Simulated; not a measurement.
**AcS (CsCl-type structure)**

The computed numbers are results of PBE, scalar-relativistic (no spin polarisation) in a plane-wave PAW code at 600 eV, Γ-centred 10×10×10 mesh, 0.05 eV Gaussian smearing; PAW files: the program's generated set soft_2.

```cif
data_structure
_symmetry_space_group_name_H-M 'P 1'
_symmetry_Int_Tables_number 1
_cell_length_a 3.7126
_cell_length_b 3.7126
_cell_length_c 3.7126
_cell_angle_alpha 90.000
_cell_angle_beta 90.000
_cell_angle_gamma 90.000
_cell_volume 51.17
loop_
_atom_site_label
_atom_site_type_symbol
_atom_site_fract_x
_atom_site_fract_y
_atom_site_fract_z
_atom_site_occupancy
Ac1 Ac 0.00000 0.00000 0.00000 1
S1 S 0.50000 0.50000 0.50000 1
```

The structure was built from a prototype; whether the compound forms in it isn't claimed.

The geometry was relaxed with PBE and stays fixed; the gap of the first row includes a band path, the others are on their meshes. A negative pressure means that the level wants a smaller cell.

```tsv
level	k-mesh	gap (eV)	P (GPa)	f electrons (Löwdin)	rough cost (core-min)
PBE	10×10×10	metal	0.0	0.51	–
```

Task: What do the gap and the pressure become under r²SCAN (10×10×10)?

Result: Gap zero (metallic), pressure 0.3 GPa; cost roughly 30 core-seconds.

Task: Give the gap and the pressure for PBEsol (10×10×10).

Result: Gap zero (metallic), pressure -3.5 GPa; cost roughly 19 core-seconds.

Task: What do the gap and the pressure become under PBE with spin–orbit coupling (10×10×10)?

Result: Gap zero (metallic), pressure -0.1 GPa; cost about 90 core-seconds.

Task: And under LDA (10×10×10): gap, pressure?

Result: Gap zero (metallic), pressure -5.0 GPa; cost roughly 20 core-seconds.

**Why the levels differ.**

To first order a pressure P at this geometry moves the equilibrium volume by ΔV/V ≈ P/B0, with B0 = 69 GPa from PBE's equation of state: r²SCAN 0.29/69.0 = +0.4 %, about 25.7 Å³/atom; PBEsol −3.46/69.0 = −5.0 %, about 24.3 Å³/atom; LDA −4.97/69.0 = −7.2 %, about 23.7 Å³/atom (from 25.59). These are estimates, not relaxations, and those over 6 % overshoot where the cell shrinks, since it stiffens.

The pressures rise from LDA over PBEsol to PBE. The gradient terms favour an uneven density and so weaken the binding; PBEsol's are smaller than PBE's, and LDA has none.

The cell is a metal with an odd number of electrons, and spin polarisation wasn't tried.

Pressures are a third of the stress tensor's trace; costs are rough, on shared cores.
